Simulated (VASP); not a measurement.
# CdTe: G0W0 on PBEsol

CdTe, F-43m (no. 216), 2 atoms in the cell. PBEsol, GW; PAW potentials Te_GW, Cd_GW (PBE set).

GW scheme: G0W0; Iterations: 1; Orbital cutoff (eV): 250; Response cutoff (eV): 100; Empty bands, in units of the plane waves under the response cutoff: 1.5; Frequency points: 96.

## Input

INCAR.step1:
```
ALGO     = Normal         # electronic algorithm
EDIFF    = 1E-8           # SCF threshold, eV
ENCUT    = 250            # plane-wave cutoff, eV
GGA      = PS             # functional
ISMEAR   = 0              # smearing method
LASPH    = True           # aspherical terms in the spheres
LCHARG   = False          # write CHGCAR
LREAL    = False          # projectors in reciprocal space
LWAVE    = True           # write WAVECAR
NELM     = 150            # most SCF steps
PREC     = Accurate       # precision mode
SIGMA    = 0.05           # smearing width, eV
```

INCAR.step2, as INCAR.step1 but for:
```
- ALGO = Normal
- NELM = 150
+ ALGO = Exact
+ ISTART = 1
+ LOPTICS = True
+ NBANDS = 232
+ NELM = 1
```

INCAR.step3, as INCAR.step2 but for:
```
- ALGO = Exact
- EDIFF = 1E-8
- LOPTICS = True
- LWAVE = True
- NELM = 1
+ ALGO = EVGW0
+ ENCUTGW = 100
+ LWAVE = False
+ NBANDSGW = 13
+ NELMGW = 1
+ NOMEGA = 96
+ OMEGAMAX = 20
+ PRECFOCK = Low
```

KPOINTS:
```
k-points
0
Gamma
  4 4 4
```

POSCAR:
```
CdTe
1.0
    0.0000000000      3.2050000000      3.2050000000
    3.2050000000      0.0000000000      3.2050000000
    3.2050000000      3.2050000000      0.0000000000
Te Cd
1 1
Direct
    0.7500000000      0.7500000000      0.7500000000
    0.0000000000      0.0000000000      0.0000000000
```

Commands (each step's output is kept before the next begins):
```
cat potpaw_PBE.64/Te_GW/POTCAR potpaw_PBE.64/Cd_GW/POTCAR > POTCAR
cp INCAR.step1 INCAR
mpirun -np 4 vasp_std > vasp.out
cp INCAR.step2 INCAR
mpirun -np 4 vasp_std > vasp.out
cp INCAR.step3 INCAR
mpirun -np 4 vasp_std > vasp.out
```

## Result

- Quasiparticle gap on the mesh (eV): 1.52
- Gap of the starting point on the mesh (eV): 0.74
- Quasiparticle gap at the zone centre (eV): 1.52
- Starting gap at the zone centre (eV): 0.74
- Correction of the gap between the band edges on the mesh (eV): 0.78
- Shift of the valence top (eV): -0.44
- Shift of the conduction bottom (eV): 0.33
- Z of the valence top at the zone centre: 0.75

Levels near the gap:

| k point | band | start (eV) | quasiparticle (eV) |
|---|---|---|---|
| 0 0 0 | 6 | -4.57 | -6.12 |
| 0 0 0 | 7 | 3.55 | 3.11 |
| 0 0 0 | 8 | 3.55 | 3.11 |
| 0 0 0 | 9 | 3.55 | 3.11 |
| 0 0 0 | 10 | 4.29 | 4.62 |
| 0 0 0 | 11 | 8.05 | 8.26 |
| 0 0 0 | 12 | 8.05 | 8.26 |
| 0 0 0 | 13 | 8.05 | 8.26 |

Limits: spin-orbit coupling is left out, which can change the gap by several tenths of an eV or more with Te.

VASP 6.6.1 took 35 s on 4 cores (Intel Xeon 6975P-C (Granite Rapids)), a shared host.
